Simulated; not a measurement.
Relaxing TaS3

Level of theory: DFT PBE, scalar-relativistic, plane waves, PAW. Cutoff 420 eV, Γ-centred k mesh, Gaussian smearing, no spin polarisation in the final step.

TaS3 was placed on the sites of a reported BCl3 cell (P6_3/m, No. 176), with Ta in place of B, S in place of Cl, at a guessed volume.

```xyz
8
Lattice="5.9732 0.0000 0.0000 -2.9866 5.1730 0.0000 0.0000 0.0000 6.4350" Properties=species:S:1:pos:R:3 pbc="T T T"
Ta    0.0000    3.4486    1.6087
Ta    2.9866    1.7243    4.8262
S    -0.8521    1.9466    1.6087
S     3.8614    0.2354    4.8262
S     1.7269    3.4618    1.6087
S     3.8387    3.2264    4.8262
S    -0.8748    4.9376    1.6087
S     1.2598    1.7112    4.8262
```

Cell and atoms relax at zero pressure; the relaxation can't lower the symmetry of the start. After a coarse first stage the cell is made exact in the group found at 0.06 Å.

Energies over the elements count from the elements' standard structures at the same level, with no empirical corrections.

(1) Which crystal results?

(2) What are its volume, energy, density and gap?

Answers

(1) It keeps P6_3/m (No. 176), but not the shape of the type it started on. Conventional cell: a = 6.962 Å, c = 3.409 Å. Ta is coordinated by 6 S at 2.55 Å and 3 S at 2.71 Å; around S lie 2 Ta at 2.55 Å, 1 Ta at 2.71 Å and 6 S at 2.94–2.96 Å (next S at 3.28 Å).

```
Ta S
1.0
     6.96224    0.00000    0.00000
    -3.48112    6.02948    0.00000
     0.00000    0.00000    3.40942
Ta S
2 6
Direct
  0.33333 0.66667 0.25000
  0.66667 0.33333 0.75000
  0.92231 0.30250 0.25000
  0.61981 0.92231 0.75000
  0.69750 0.61981 0.25000
  0.07769 0.69750 0.75000
  0.38019 0.07769 0.25000
  0.30250 0.38019 0.75000
```

(2) The volume per atom is 17.89 Å³ and the density is 6.43 g/cm³. The energy over the elements is -0.59 eV/atom and the gap on the 6×6×12 mesh is 0 eV (a metal).

The final run used a 6×6×12 mesh on its 8-atom cell and 0.10 eV smearing. The k mesh leaves about 4 meV/atom of noise in metals. Spin–orbit coupling is left out. A structure relaxed within its symmetry needn't be a true minimum.

Cost: 4 runs of about 3.6 core-minutes in all, on Arm Neoverse V2 (shared hosts).